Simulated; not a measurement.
Cd4SeS3, before and after

This trial cell of Cd4SeS3 was written down by chemical analogy (P6_3mc, No. 186). Its size is a guess.

start:

Space group P6_3mc (No. 186). a = 8.300 Å, b = 8.300 Å, c = 6.770 Å, α = 90.00°, β = 90.00°, γ = 120.00°
```tsv
atom	site	symmetry	x	y	z
Cd	6c	.m.	0.1667	0.8333	0.3750
Cd	2b	3m.	0.3333	0.6667	0.8750
Se	2b	3m.	0.3333	0.6667	0.5000
S	6c	.m.	0.1667	0.8333	0.0000
```

Computed with an electronic-structure code, DFT PBE, scalar-relativistic, plane waves, PAW. Cutoff 420 eV, Gaussian smearing, Γ-centred meshes. Cell and atoms relax first on a coarse mesh, the cell is then made exact in the group found at 0.06 to 0.08 Å, and last on a converged mesh; the steps can't lower the symmetry of their start. No spin polarisation.

end:

Space group P6_3mc (No. 186). a = 8.483 Å, b = 8.483 Å, c = 6.911 Å, α = 90.00°, β = 90.00°, γ = 120.00°
| atom | site | symmetry | x | y | z |
| --- | --- | --- | --- | --- | --- |
| Cd | 6c | .m. | 0.1625 | 0.8375 | 0.3712 |
| Cd | 2b | 3m. | 0.3333 | 0.6667 | 0.8886 |
| Se | 2b | 3m. | 0.3333 | 0.6667 | 0.5007 |
| S | 6c | .m. | 0.1657 | 0.8343 | 0.9990 |

The symmetry stays P6_3mc (No. 186). The volume per atom grows by 6.6 %, from 25.2 to 26.9 Å³. The shortest distance goes from 2.54 Å (Cd–S and Cd–Se) to 2.57 Å (Cd–S).

```json
{
 "Volume per atom": "26.92 Å³",
 "Density": "4.82 g/cm³",
 "Energy over the elements": "−0.650 eV/atom",
 "Gap on the 6×6×4 mesh of the 16-atom cell": "0.95 eV"
}
```

Energies over the elements count from the elements' standard structures at the same level, with no fitted energy shifts. It lies below the elements, which doesn't yet make it stable against other compounds or structures.

The last run used Gaussian smearing of 0.02 eV. Kohn–Sham gaps at this level usually fall short of measured ones. The reference forms of S and Se are held partly by dispersion forces, which this level lacks. A later test with randomly moved atoms came back to the same energy, though modes that don't fit the test's cell weren't probed.

Of two of the runs behind this (PBE cell relaxation; inputs of 16 atoms), the shorter needed 31 s of wall time and the longer 4.1 min, on one thread of Intel Xeon 6975P-C (Granite Rapids). Launch command: `dft run input.yaml --threads 1 --pin off --max-ram 2560MiB --backend cpu --events-out ev --progress --plain --runs-dir out`. The hosts were shared, and the program was a development build.
